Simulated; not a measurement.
## Relaxing CuP3

The calculation used DFT PBE, scalar-relativistic, plane waves, PAW.

The start puts CuP3 on the sites of a reported YCd3 cell (Cmcm, No. 63), with Cu in place of Y, P in place of Cd, at a guessed volume.

Input of the last, converged step (default PAW datasets):

```yaml
crystal:
  lattice:
    - [3.6377749668, -5.1156203251, 0.0]
    - [3.6377749668, 5.1156203251, 0.0]
    - [0.0, 0.0, 3.8634030219]
  atoms:
    - { symbol: Cu, position: [0.5926715614, 0.4073284386, 0.25] }
    - { symbol: Cu, position: [0.4073284386, 0.5926715614, 0.75] }
    - { symbol: P, position: [0.2821171171, 0.7178828829, 0.25] }
    - { symbol: P, position: [0.7178828829, 0.2821171171, 0.75] }
    - { symbol: P, position: [0.1762582905, 0.3234878166, 0.25] }
    - { symbol: P, position: [0.8237417095, 0.6765121834, 0.75] }
    - { symbol: P, position: [0.3234878166, 0.1762582905, 0.75] }
    - { symbol: P, position: [0.6765121834, 0.8237417095, 0.25] }
basis:
  ecutwfc: 420
kpoints:
  mp_grid: { grid: [6, 6, 10] }
hamiltonian:
  xc: pbe
scf:
  occupations: { method: gaussian, width: 0.1 }
output:
  forces: true
  stress: true
  eigenvalues: true
relax:
  adjacent_minimum: "off"
  f_tol: 0.01
  max_steps: 80
  cell: { stress_tol: 0.05 }
```

It can be run as:

```bash
dft run input.yaml --threads 1 --pin off --backend cpu --events-out ev --progress --plain --runs-dir out  # memory cap (--max-ram) not shown
```

End of the output:

```
SCF converged after 6 iterations
Free energy (F): -17781.903833 eV
Harris-Foulkes:  -17781.903833 eV  (|F-HF|=7.28e-12)
Internal energy: -17781.895184 eV  (E = F + TS)
E sigma→0 (E₀):  -17781.899508 eV
Entropy (-TS):   -0.008649 eV (-1.081 meV/atom)
Fermi energy:    8.474039 eV
--- Per-component energies (eV) ---
  E_band       = -999.740883
  E_kinetic    = 1012.085517
  E_local      = -14888.543008  (includes V_loc(G=0)·N_el)
  E_nonlocal   = 983.873612
  E_hartree    = 6716.149020
  E_xc         = -543.747880
  E_vxc        = -590.312471  (∫ρ·V_xc dr)
  E_paw        = -6741.727323  (= ΣΔE_a)
  E_vpaw       = -949.142675  (= ΣTr[D̂ρ^β])
  E_aug_tail   = 0.000583  (compensation charges beyond the density's cutoff)
  E_ewald      = -4319.985706
  E_smearing   = -0.008649  (= −TS)
  E_closure    =  0.000000  (closes the sum)
  Σ components = -17781.903833   (vs F -17781.903833, Δ=0.00e0)
--- Forces (eV/Å), atoms counted from 1 ---
  atom   1  Cu     0.00000000    -0.00128219     0.00000000
  atom   2  Cu     0.00000000     0.00128219     0.00000000
  atom   3  P      0.00000000     0.00069408     0.00000000
  atom   4  P      0.00000000    -0.00069408     0.00000000
  atom   5  P     -0.00179468     0.00158770     0.00000000
  atom   6  P      0.00179468    -0.00158770     0.00000000
  atom   7  P     -0.00179468    -0.00158770     0.00000000
  atom   8  P      0.00179468     0.00158770     0.00000000
  max |Σ_I F_I| component: 3.47e-18 eV/Å
--- Stress (GPa, compression-positive) ---
        0.028016       0.000000       0.000000
        0.000000       0.019057       0.000000
        0.000000       0.000000       0.016496
  P = ⅓ Tr σ = 0.0212 GPa (0.212 kbar)
--- Relaxed structure (6 steps of the walk, 6 accepted, 1 SCFs on fresh bases) ---
  F+E_penalty+E_count = -17781.90383297 eV   max|allowed force component| = 1.795e-3 eV/Å   (the final SCF, on the basis selected at the relaxed cell)
  cell:  # Å, volume = 144.2157 Å³
    - [3.684904, -5.167539, 0.000000]
    - [3.684904, 5.167539, 0.000000]
    - [0.000000, 0.000000, 3.786803]
  atoms:
    - { symbol: Cu, position: [0.585966, 0.414034, 0.25] }
    - { symbol: Cu, position: [0.414034, 0.585966, 0.75] }
    - { symbol: P, position: [0.286055, 0.713945, 0.25] }
    - { symbol: P, position: [0.713945, 0.286055, 0.75] }
    - { symbol: P, position: [0.169288, 0.321466, 0.25] }
    - { symbol: P, position: [0.830712, 0.678534, 0.75] }
    - { symbol: P, position: [0.321466, 0.169288, 0.75] }
    - { symbol: P, position: [0.678534, 0.830712, 0.25] }
```

Absolute energies hang on the potentials; compare differences alone.

The result has space group Cmcm (No. 63). Cu is coordinated by 2 P at 2.31 Å, 2 P at 2.52 Å, 2 Cu at 2.60 Å and 4 P at 2.67 Å; around P on Wyckoff site c (2 atoms of the primitive cell) lie 2 Cu at 2.31 Å and 2 P at 2.36 Å; P on Wyckoff site g (4 atoms of the primitive cell) has 3 P at 2.36–2.46 Å, 1 Cu at 2.52 Å and 2 Cu at 2.67 Å.

Against the elements it lies at 0.31 eV/atom. The zero of energy is the elements' standard structures at the same level; no fitted shifts are applied.

The k mesh leaves about 4 meV/atom of noise in metals. Weakly bound directions are ill-defined at this level, which has no dispersion term.

A structure relaxed within its symmetry needn't be a true minimum.

Run times: 5 timed runs behind this needed 5.4 s to 3.5 min of wall time each (median 6.2 s), on one thread (processor not recorded). Of these: PBE single point, 6.2 s; PBE cell relaxation (2 runs), 1.9 to 3.5 min each. The times give a sense of scale, and aren't a controlled comparison. The program was a development build.
